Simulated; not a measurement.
A trial cell of Zn₂CdN₂, before relaxation:

Space group C2/m (No. 12). a = 6.653 Å, b = 3.894 Å, c = 6.145 Å, α = 90.00°, β = 90.22°, γ = 90.00°
| atom | site | symmetry | x | y | z |
| --- | --- | --- | --- | --- | --- |
| Zn | 4i | m | 0.3327 | 0.0000 | 0.2380 |
| Cd | 2c | 2/m | 0.0000 | 0.0000 | 0.5000 |
| N | 4i | m | 0.3320 | 0.0000 | 0.8582 |

All numbers below come from DFT PBE, scalar-relativistic, plane waves, PAW. Cutoff 420 eV, Gaussian smearing, Γ-centred meshes. Cell and atoms relax first on a coarse mesh, the cell is then made exact in the group found at 0.06 to 0.08 Å, and last on a converged mesh; the steps can't lower the symmetry of their start. No spin polarisation.

A guess keeps its type if space group and coordination stay and the shape of the cell changes little (axis ratios within about 15 %, angles within 6°); the volume may change.

Question: Does this structure survive the relaxation?

Answer: It doesn't keep its type. The symmetry goes from C2/m (No. 12) to R-3m (No. 166). The volume per atom shrinks by 9.2 %, from 15.9 to 14.4 Å³. The shortest distance goes from 2.31 Å (Zn–N) to 2.04 Å (Zn–N). Counting neighbours within 15 % of an atom's shortest distance, the start has Cd 12, N 4, Zn 4 and the end Cd 2, N 5, Zn 4. In detail, at the end around Zn lie 3 N at 2.04 Å and 1 N at 2.33 Å; around Cd lie 2 N at 2.09 Å; N is surrounded by 3 Zn at 2.04 Å, 1 Cd at 2.09 Å and 1 Zn at 2.33 Å.

```cif
data_structure
_symmetry_space_group_name_H-M 'P 1'
_symmetry_Int_Tables_number 1
_cell_length_a 7.1036
_cell_length_b 7.1036
_cell_length_c 7.1036
_cell_angle_alpha 28.522
_cell_angle_beta 28.522
_cell_angle_gamma 28.522
_cell_volume 72.24
loop_
_atom_site_label
_atom_site_type_symbol
_atom_site_fract_x
_atom_site_fract_y
_atom_site_fract_z
_atom_site_occupancy
Zn1 Zn 0.71643 0.71643 0.71643 1
Zn2 Zn 0.28357 0.28357 0.28357 1
Cd1 Cd 0.50000 0.50000 0.50000 1
N1 N 0.60248 0.60248 0.60248 1
N2 N 0.39752 0.39752 0.39752 1
```

The last run used a 10×10×6 mesh (in the run's order of axes) for its 5-atom cell and Gaussian smearing of 0.10 eV. A later test with randomly moved atoms came back to the same energy, though modes that don't fit the test's cell weren't probed. Another cell of the same search, in P3m1, lies 76 meV/atom lower, so this cell isn't the stable form at this level.

Wall times with 5 atoms in the input, where recorded: PBE single point (2 runs), 17 s each; PBE cell relaxation (4 runs), 12 s to 10 min each. They ran on one thread of Intel Xeon Platinum 8375C (Ice Lake). Launch command: `dft run input.yaml --threads 1 --pin off --max-ram 2560MiB --backend cpu --events-out ev --progress --plain --runs-dir out`. This isn't a like-for-like benchmark. The hosts were shared with other jobs. The program was a development build.
